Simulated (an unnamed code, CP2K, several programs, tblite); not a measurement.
Energy against volume for MgZnTe2, ordered on the wurtzite lattice (P3m1) with 4 atoms a cell, at fixed shape and fractional coordinates, computed by several methods (PBE and r2SCAN, where shown, with plane waves in the unnamed code); the cell shown is that of r2SCAN. With free coordinates or axes held, a curve is too stiff, and on another method's shape its minimum isn't the method's own volume. It is trigonal, P3m1 (No. 156); a = 4.432 Å, c = 7.330 Å in the conventional setting, 31.18 Å³ an atom. Mg is surrounded by 4 Te at 2.75–2.81 Å; Zn is surrounded by 4 Te at 2.65–2.70 Å; Te is surrounded by 3 Zn at 2.70 Å and 1 Mg at 2.81 Å; Te is surrounded by 1 Zn at 2.65 Å and 3 Mg at 2.75 Å. All values are calculated for a non-magnetic cell, which may be hypothetical. Energies count from each curve's lowest point; fits are third-order Birch-Murnaghan.

```cif
data_structure
_symmetry_space_group_name_H-M 'P3m1'
_symmetry_Int_Tables_number 156
_cell_length_a 4.4323
_cell_length_b 4.4323
_cell_length_c 7.3300
_cell_angle_alpha 90.000
_cell_angle_beta 90.000
_cell_angle_gamma 120.000
_cell_volume 124.71
loop_
_atom_site_label
_atom_site_type_symbol
_atom_site_symmetry_multiplicity
_atom_site_Wyckoff_symbol
_atom_site_fract_x
_atom_site_fract_y
_atom_site_fract_z
_atom_site_occupancy
Mg1 Mg 1 b 0.33333 0.66667 0.00156 1
Zn1 Zn 1 c 0.66667 0.33333 0.50076 1
Te1 Te 1 b 0.33333 0.66667 0.38477 1
Te2 Te 1 c 0.66667 0.33333 0.86291 1
```

PBE/SZV (CP2K), on the shape of the cell shown:
```csv
V (Å³/atom),E (meV/atom)
27.435,189.45
29.306,83.95
31.176,25.27
33.047,0.83
34.918,0.00
```
V₀ = 34.02 Å³ an atom and B₀ = 31 GPa. The lowest point lies at an end of the range, so the fit is barely bracketed.

PBE/DZVP (CP2K), on the shape of the cell shown:
```tsv
V (Å³/atom)	E (meV/atom)
27.435	128.19
29.306	45.73
31.176	6.95
33.047	0.00
34.918	14.35
```
V₀ = 32.64 Å³ an atom and B₀ = 35 GPa.

Q: PBE, on the shape of its own relaxed cell, gives
```tsv
V (Å³/atom)	E (meV/atom)
30.086	15.07
31.046	3.54
32.006	0.00
32.966	3.26
33.926	12.30
```
What equilibrium volume and bulk modulus follow?

A: V₀ = 32.00 Å³ an atom and B₀ = 38 GPa.

light PBE (260 eV and a coarse mesh), on the shape of the cell shown:
```csv
V (Å³/atom),E (meV/atom)
28.682,59.96
29.929,23.70
31.176,9.76
32.423,0.00
33.670,15.14
34.918,32.44
```
The points scatter about the fit by more than 0.3 meV an atom, since at so low a cutoff the number of plane waves jumps with the volume, so no fit is quoted.

GFN1-xTB (tblite), on the shape of the cell shown, as a cluster of 72 atoms at the zone centre:

| V (Å³/atom) | E (meV/atom) |
| --- | --- |
| 27.435 | 31.99 |
| 29.306 | 0.00 |
| 31.176 | 9.27 |
| 33.047 | 46.70 |
| 34.918 | 103.77 |

V₀ = 29.73 Å³ an atom and B₀ = 51 GPa.

Wall time of the runs, where recorded: PBE single point in the unnamed code (11 runs, 4 atoms), 1.5 to 6.1 s each on 2 threads. They ran on Arm Neoverse V1. The hosts were shared, so the times are rough. The unnamed code was a development build.
